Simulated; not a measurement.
## La3NO2 polymorphs, one row open

These are results of DFT PBE, scalar-relativistic, plane waves, PAW, not measurements. All cells share a 420 eV cutoff and Γ-centred k meshes spaced at most about 0.3 Å⁻¹ (about 0.25 or finer for metals, 2π included). No spin polarisation.

Temperature and zero-point effects are left out. Rows are sorted by volume; energies count from the lowest form computed. Coordination counts N or O atoms around La (for each partner element, those within 1.25 times its shortest distance or 1.15 times the sum of covalent radii, where it is the nearest in units of that sum or under 1.3; a slash parts the counts of unlike sites).

```tsv
row	form	source	atoms	coordination	V (Å³/atom)	gap on mesh (eV)	ΔE (meV/atom)
1	Immm	invented	6	La 6	17.7	0	0
2	P-3m1	invented	6	La 6	17.7	0	8
3	I4/mmm	invented	6	La 6	17.7	0	?
4	Cmmm	invented	6	La 5/6	19.4	0	92
5	P-3m1	invented	6	La 4/6	20.4	0	98
```

The cell of row 3:

```cif
data_structure
_symmetry_space_group_name_H-M 'I4/mmm'
_symmetry_Int_Tables_number 139
_cell_length_a 3.6941
_cell_length_b 3.6941
_cell_length_c 15.5469
_cell_angle_alpha 90.000
_cell_angle_beta 90.000
_cell_angle_gamma 90.000
_cell_volume 212.15
loop_
_atom_site_label
_atom_site_type_symbol
_atom_site_symmetry_multiplicity
_atom_site_Wyckoff_symbol
_atom_site_fract_x
_atom_site_fract_y
_atom_site_fract_z
_atom_site_occupancy
La1 La 4 e 0.50000 0.50000 0.33537 1
La2 La 2 b 0.50000 0.50000 0.00000 1
N1 N 2 a 0.00000 0.00000 0.00000 1
O1 O 4 e 0.50000 0.50000 0.16592 1
```

Task: Estimate the missing energy, and say where the row ranks.

Result: 20 meV/atom, which puts it above row 2 and below row 4. Counting N or O atoms around La, row 3 and the lowest form (row 1) both have La 6.

An observed structure of this formula, if there is one, may be missing.

For metals, differences of a few meV/atom aren't resolved. Cells relaxed within their symmetry can be saddle points. Some structure types and database cells were kept out of the candidates from the start, so a known form may be missing.
